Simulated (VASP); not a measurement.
# From VASP inputs to the unnamed code: SnGe (rocksalt)

INCAR

```
SIGMA = 0.02
EDIFFG = -5E-3
ISMEAR = -1
IBRION = 2
LREAL = .FALSE.
LCHARG = .FALSE.
ISIF = 3
PREC = Accurate
ENCUT = 600
LWAVE = .FALSE.
EDIFF = 1E-7
NSW = 40
NBANDS = 21
GGA = PS
LASPH = .TRUE.
NELM = 120
```

KPOINTS

```
KPOINTS created by Atomic Simulation Environment
0
Gamma
8 8 8
0 0 0
```

POSCAR

```
Sn Ge
 1.0000000000000000
     0.0000000000000000    2.9001895911808253    2.9001895911808253
     2.9001895911808253    0.0000000000000000    2.9001895911808253
     2.9001895911808253    2.9001895911808253    0.0000000000000000
 Sn  Ge
   1   1
Cartesian
 -0.0000000000000000 -0.0000000000000000  0.0000000000000000
  2.9001895911808253  2.9001895911808253  2.9001895911808253
```

VASP ran with the recommended PBE PAW datasets (28 valence electrons in the cell).

Write an unnamed-code input for this cell and level of theory.



```yaml
crystal:
  lattice:
    - [0.0, 2.9001895912, 2.9001895912]
    - [2.9001895912, 0.0, 2.9001895912]
    - [2.9001895912, 2.9001895912, 0.0]
  atoms:
    - { symbol: Sn, position: [0.0, 0.0, 0.0] }
    - { symbol: Ge, position: [0.5, 0.5, 0.5] }
kpoints:
  mp_grid: { grid: [8, 8, 8] }
hamiltonian:
  xc: pbesol
scf:
  occupations: { method: fermi_dirac, width: 0.02 }
relax:
  f_tol: 0.005
  cell: {}
```

Other inputs would serve too.

```csv
,VASP,unnamed code
relaxed cell vector lengths,"4.034, 4.034, 4.034 Å","4.034, 4.034, 4.034 Å"
relaxed cell volume,46.41 Å³,46.40 Å³
```

Datasets and cutoffs are each program's own. VASP's cell holds 28 valence electrons and the unnamed code's 28.
